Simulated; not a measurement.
Band gaps on a Γ-centred 6×6×6 mesh, computed with r²SCAN (plane waves, PAW datasets (generated hard set); cutoff 700 eV), no spin polarisation, no spin–orbit coupling.

Problem. Which crystal has a gap of 5.36 eV, direct?
A. MgO (rock salt, a = 4.250 Å)
B. TlCl (CsCl, a = 3.900 Å)
C. SnTe (rock salt, a = 6.410 Å)
D. CaO (rock salt, a = 4.830 Å)
E. InP (zinc blende, a = 5.960 Å)
F. LaN (rock salt, a = 5.320 Å)

Solution. A. MgO 5.36 eV, direct; TlCl 2.63 eV, direct; SnTe 0.19 eV, direct; InP 0.87 eV, direct; LaN 0.25 eV, direct; CaO 4.20 eV, indirect.

A gap read on the mesh is an upper bound of this method's gap, since the mesh can miss a band edge. Spin–orbit coupling is left out; with heavy elements it can shift the gap and split levels by tenths of an eV. Potentials made with PBE were used with another functional. Semilocal functionals give gaps that mostly lie well below measured ones.
